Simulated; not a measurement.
## RaPtSb (space group P-6m2, from a cell of BaSbPt)

Computed with an electronic-structure code (plane waves, PAW, 600 eV cutoff): PBE, scalar-relativistic, no spin polarisation, Γ-centred 8×8×6 mesh, 0.05 eV Gaussian smearing; PAW files: the program's generated set soft_2.

```
Ra Pt Sb
1.0
     4.62646    0.00000    0.00000
    -2.31323    4.00663    0.00000
     0.00000    0.00000    5.15290
Ra Pt Sb
1 1 1
Direct
  0.00000 0.00000 0.00000
  0.33333 0.66667 0.50000
  0.66667 0.33333 0.50000
```

This is a trial structure made by placing the elements on a prototype's sites, so it needn't be the stable form.

The run above is the reference. The same cell was run again with other input settings; several of them aren't fit for production, so the rows show the settings' effect and aren't properties of the material.

| keys changed | outcome | ΔE (meV/atom) | P (GPa) | gap on the mesh (eV) | cell moment (μB) | largest force component (eV/Å) | SCF iterations | rough core-seconds | new warnings |
| --- | --- | --- | --- | --- | --- | --- | --- | --- | --- |
| none (reference) | converged | 0.0 | 0.0 | metal | – | 0.000 | – | – | – |
| hamiltonian.hubbard: {"sites": [{"species": "Pt", "l": "d", "u_eff": 5.0}], "double_counting": "fll"} | converged | – | 0.2 | metal | – | 0.000 | 11 | 20 | filled band counts differ across k points |
| scf.n_extra_bands: 1; basis.ecutwfc: 600 → "250 eV"; scf.eigensolver.kind: "davidson" | converged | 2850.2 | 0.0 | metal | – | 0.000 | 10 | 6 | cutoff below recommended |
| scf.eigensolver.kind: "davidson"; basis.precision: "f64"; hamiltonian.xc: "pbe" → "lda"; hamiltonian.hubbard: {"sites": [{"species": "Pt", "l": "d", "u_eff": 2.0}], "double_counting": "fll"} | converged | – | -4.5 | metal | – | 0.000 | 11 | 25 | filled band counts differ across k points |
| hamiltonian.hubbard: {"sites": [{"species": "Pt", "l": "d", "u_eff": 6.0}], "double_counting": "amf"} | converged | – | 0.0 | metal | – | 0.000 | 12 | 22 | filled band counts differ across k points |
| basis.ecutwfc: 600 → "200 eV"; hamiltonian.hubbard: {"sites": [{"species": "Pt", "l": "d", "u_eff": 3.0}], "double_counting": "fll"} | converged | – | -6.1 | metal | – | 0.000 | 11 | 6 | cutoff below recommended; filled band counts differ across k points |
| basis.xc_grid: 3 | converged | 0.0 | 0.0 | metal | – | 0.000 | 12 | 16 | – |
| scf.mixing.algorithm: "msr1"; scf.mixing.beta: 0.3; scf.mixing.ndim: 4 | converged | 0.0 | 0.0 | metal | – | 0.000 | 13 | 17 | – |

ΔE is the energy with the smearing extrapolated to zero. It is left out where the change alters the Hamiltonian or the spin treatment. The varied runs start from atomic densities (corrected by the program's trained start where that serves), with the default search for lower states unless a row changes it.

What happens with these changes: basis.ecutwfc: 600 → "800 eV"?

outcome converged, ΔE (meV/atom) -0.2, P (GPa) 0.0, gap on the mesh (eV) metal, largest force component (eV/Å) 0.000, SCF iterations 12, rough core-seconds 23.

1 further run (cut off, refused for memory, with changed atoms or starts, or in doubt) is left out.

Of the reference: Scalar-relativistic only: spin–orbit splittings of the heavy atoms' levels are missing. The cell is a metal with an odd number of electrons, and spin polarisation wasn't tried.
